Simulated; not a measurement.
# YCl3: a layer's gap in an electric field

A free-standing slab of YCl3, 8 atoms in a cell of 6.860 × 6.860 Å, 2.97 Å thick (MX3 type), built from a prototype, its stability not tested in these runs. The program: PBE+D3(BJ), PAW, 420 eV, 6×6×1 mesh. A field x is applied in the vacuum along the normal, atoms held; the gap is the least over mesh and band path.

```tsv
x (V/Å)	gap y (eV)
-0.20	5.001
0.10	5.010
0.20	5.001
0.35	?
```

Problem. Fit y = E0 + c1 x + c2 x² to the other rows, say what c1 and c2 tell, and predict the missing gap.

Solution. As many rows as coefficients, so the curve passes through them. y = 5.0130 + 0 x − 0.30000 x². The linear term is near zero, as for a layer whose two sides are alike; the quadratic term, -0.30 eV per (V/Å)², is the second-order Stark shift of the two edges, less one from the other; with three rows at these digits it is good to about 0.03. At x = 0.35 the fit asked for gives 4.976 eV. The run gave 4.978 eV, so the fit is 0.002 eV too low, small in itself but 6 % of the span of the series.

Semilocal functionals give gaps under the measured ones; changes of the gap mostly carry over better.

Time and hardware: 4 timed runs behind this (PBE+D3(BJ) single point; inputs of 8 atoms) took 31 to 35 s of wall time each, on 2 threads (processor not recorded). Launch command: `dft run input.yaml --threads 2 --pin off --max-ram 6144MiB --backend cpu --events-out ev --progress --plain --runs-dir out`. The program was a development build.
